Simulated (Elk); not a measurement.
Eigenvalues along a path: a virtual crystal with nuclear charges 44.46

```
cell (Å)
  -1.4835 1.4835 1.4835
  1.4835 -1.4835 1.4835
  1.4835 1.4835 -1.4835
atom  nuclear charge  fractional position
  1  44.46  0.0000 0.0000 0.0000
```

The cell is a prototype at a set volume, not relaxed; it needn't be the stable phase.

Level of theory: DFT with PBEsol, scalar-relativistic, in Elk 11.2.3 (with local patches); a Γ-centred 18×18×18 k mesh, Fermi–Dirac smearing of 0.054 eV, R·Kmax = 7.5, lmax = 8, sphere radii Z=44.46 2.31 bohr, no spin polarisation. all-electron APW+lo with Dirac cores.

Fractional nuclear charges stand for the mean of neighbouring elements (virtual-crystal approximation).

Elk's basis wasn't converged run by run.

Path points, in fractions of the reciprocal vectors: Γ (0.000, 0.000, 0.000), H (0.500, -0.500, 0.500), N (0.000, 0.000, 0.500), P (0.250, 0.250, 0.250). The distance column jumps between branches of the path. Levels in eV from the Fermi level; bands 5 to 10, counted from the lowest band of the run. The gap is zero.

```
# k(1/Å) point b5 b6 b7 b8 b9 b10
0.000 Γ -8.42 -3.21 -3.21 -3.21 -0.36 -0.36
0.212 - -8.19 -3.20 -3.20 -3.12 -0.57 -0.27
0.424 - -7.54 -3.18 -3.18 -2.84 -1.19 -0.03
0.635 - -6.59 -3.09 -3.09 -2.39 -2.08 0.32
0.847 - -5.60 -3.09 -2.83 -2.83 -1.80 0.85
1.059 - -4.95 -4.09 -2.38 -2.38 -1.09 1.71
1.271 - -5.00 -4.96 -1.68 -1.68 -0.33 3.12
1.482 - -5.76 -5.46 -0.77 -0.77 0.44 5.02
1.694 - -6.33 -6.11 0.26 0.26 1.06 7.13
1.906 - -6.67 -6.61 1.22 1.22 1.49 9.03
2.118 H -6.79 -6.79 1.64 1.64 1.64 9.88
2.332 - -6.65 -6.62 1.04 1.20 1.67 9.65
2.545 - -6.30 -6.11 -0.32 0.12 1.75 8.94
2.759 - -5.88 -5.28 -1.81 -0.98 1.88 7.76
2.973 - -5.75 -4.15 -3.14 -1.50 2.02 6.21
3.187 - -6.09 -4.17 -2.77 -1.22 2.16 4.43
3.401 - -6.51 -4.82 -1.21 -0.64 2.24 2.58
3.615 N -6.68 -5.04 -0.35 0.14 1.15 2.28
3.829 - -6.59 -4.96 -0.49 0.08 0.47 1.87
4.043 - -6.38 -4.74 -1.31 -0.43 -0.02 0.89
4.257 - -6.30 -4.39 -2.62 -0.75 -0.32 -0.14
4.471 - -6.74 -3.99 -3.22 -1.48 -0.87 -0.25
4.685 - -7.55 -3.60 -3.25 -2.41 -0.76 -0.31
4.899 - -8.19 -3.32 -3.21 -3.01 -0.49 -0.35
5.112 Γ -8.42 -3.21 -3.21 -3.21 -0.36 -0.36
5.328 - -8.19 -3.28 -3.28 -2.96 -0.42 -0.42
5.544 - -7.53 -3.53 -3.53 -2.22 -0.52 -0.52
5.760 - -6.59 -3.91 -3.91 -0.96 -0.53 -0.53
5.976 - -5.54 -4.32 -4.32 -0.41 -0.41 0.78
6.191 - -4.61 -4.61 -4.55 -0.21 -0.21 2.90
6.407 - -4.72 -4.72 -3.82 -0.02 -0.02 5.18
6.623 - -4.61 -4.61 -3.57 0.15 0.15 7.50
6.839 - -4.35 -4.35 -3.87 0.23 0.23 9.81
6.946 P -4.18 -4.18 -4.18 0.24 0.24 10.40
7.054 - -4.53 -4.02 -4.02 0.23 0.23 10.33
7.270 - -5.15 -3.75 -3.75 0.14 0.14 9.97
7.486 - -5.38 -3.73 -3.73 0.05 0.05 9.62
7.702 - -5.04 -4.08 -4.08 0.09 0.09 9.68
7.917 - -4.75 -4.75 -4.10 0.34 0.34 9.94
8.133 - -5.52 -5.52 -2.63 0.73 0.73 10.13
8.349 - -6.19 -6.19 -0.83 1.15 1.15 10.11
8.565 - -6.63 -6.63 0.88 1.51 1.51 9.96
8.780 H -6.79 -6.79 1.64 1.64 1.64 9.88
10.614 P -4.18 -4.18 -4.18 0.24 0.24 10.40
10.720 - -4.44 -4.26 -3.87 0.23 0.24 10.25
10.932 - -4.81 -4.78 -3.06 0.08 0.22 8.35
11.144 - -5.55 -4.98 -1.99 -0.09 0.19 6.38
11.355 - -6.23 -5.03 -0.71 -0.25 0.16 4.47
11.567 - -6.62 -5.04 -0.34 0.14 0.71 2.74
11.673 N -6.68 -5.04 -0.35 0.14 1.15 2.28
```

Time and hardware: the Elk run behind this took 30 s (wall time) on one thread of Arm Neoverse N1. Launch command: `OMP_NUM_THREADS=1 elk`. The host was shared with other jobs, which can slow a run.
